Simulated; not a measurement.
# EuCuO2 (NaFeO2 type): zero-pressure volume and bulk modulus with rPW86-PBE + rVV10

An exercise on one series of results from a longer session: the logs are not shown, and one member is left open.

Program: an electronic-structure code. Level of theory: DFT rPW86-PBE + rVV10 with U = 6 eV on Eu 4f, scalar-relativistic, plane waves, PAW. These are calculated values, not measurements.

7 further runs of the same task are left out: 2 that didn't finish, 5 set aside as unsound or not needed.

## The structure to begin with

The structure is trigonal, space group R-3m (No. 166). Conventional cell: a = 3.675 Å, b = 3.675 Å, c = 16.655 Å, α = 90.00°, β = 90.00°, γ = 120.00°. Cu (site symmetry -3m) has 6 O at 2.65 Å as nearest neighbours. Eu (site symmetry -3m) is surrounded by 6 O at 2.43 Å. O (site symmetry 3m) has 3 Eu at 2.43 Å and 3 Cu at 2.65 Å as nearest neighbours.

As a file:

```xyz
4
Lattice="1.8375 1.0609 5.5518 -1.8375 1.0609 5.5518 0.0000 -2.1217 5.5518" Properties=species:S:1:pos:R:3 pbc="T T T"
Cu    0.0000    0.0000    8.3277
Eu    0.0000    0.0000    0.0000
O     0.0000    0.0000    4.3662
O     0.0000    0.0000   12.2892
```

At PBE+U (U_eff = 6 eV on Eu 4f), an earlier run found -12.18 GPa for this cell of 16.233 Å³/atom (8×8×8 mesh), mesh gap 0.21 eV, moments in the atoms' spheres Cu -0.08; Eu 6.04; O -0.08 μB. The cell is stretched at this level.

The first run:

input.yaml

```yaml
crystal:
  lattice:
    - [1.8374526263, 1.0608537684, 5.5517919132]
    - [-1.8374526263, 1.0608537684, 5.5517919132]
    - [0.0, -2.1217075368, 5.5517919132]
  atoms:
    - { symbol: Cu, position: [0.5, 0.5, 0.5] }
    - { symbol: Eu, position: [0.0, 0.0, 0.0], spin: 6.64 }
    - { symbol: O, position: [0.2621485678, 0.2621485678, 0.2621485678] }
    - { symbol: O, position: [0.7378514322, 0.7378514322, 0.7378514322] }
basis:
  ecutwfc: 420
  ecutrho_ratio: 4
kpoints:
  mp_grid: { grid: [8, 8, 8] }
hamiltonian:
  xc: { exchange: rpw86, correlation: pbe }
  dispersion: rvv10
  hubbard: { sites: [{ species: Eu, l: f, u_eff: 6.0 }] }
scf:
  occupations: { method: gaussian, width: 0.05 }
  lower_state_search: "off"
output:
  forces: true
  stress: true
  eigenvalues: true
  populations: true
magnetization:
  spin_polarized: true
relax:
  f_tol: 0.02
  max_steps: 40
  cell: { stress_tol: 0.2, fix: [volume] }
checkpoint:
  read: start.run
  write: ck
  compress: false
  write_wavefunctions: false
  write_every: 100000
```

start.run holds the state of a PBE+U run on this cell.

The run is started by

```console
$ dft run input.yaml --threads 4 --pin off --max-ram 6144MiB --backend cpu --events-out ev --progress --plain --runs-dir out
```

Steps of the session up to this table: At the given cell; Stepping to 14.846 Å³/atom; Stepping to 13.362 Å³/atom; Stepping to 13.192 Å³/atom; Volume × 0.98 of the new zero; Volume × 1.02 of the new zero; Volume × 0.96 of the new zero; Volume × 1.04 of the new zero.

One table of the session follows, with a row left open; its other results are not shown here.

It belongs to the step «Energy and pressure against volume». 

```
volume (Å³/atom)  energy (meV/atom)  pressure (GPa)
          12.664               6.99            4.50
          12.928                  ?               ?
          13.192               0.00           -0.06
          13.456               1.74           -1.98
          13.720               6.52           -3.71
```

Q: Estimate the row for volume (Å³/atom) = 12.928 from the others.

Worked estimate for «energy (meV/atom)». A straight line through the neighbours (12.664, 6.99) and (13.192, 0.00) gives 6.99 + (0.00 − 6.99) × (12.928 − 12.664) / (13.192 − 12.664) = 3.49; a parabola fitted to 3 rows on both sides gives 1.75.

As computed: energy (meV/atom): 1.60; pressure (GPa): 2.07. In «energy (meV/atom)» the line misses by +1.89 and the parabola by +0.15.

Timing: 9 of the runs behind this (inputs of 4 atoms) took 20 to 35 s of wall time each (median 26 s), on 4 threads of Arm Neoverse V2. For example: PBE+U fixed-volume relaxation, 35 s. The hosts were shared, so the times are rough. The program was a development build.
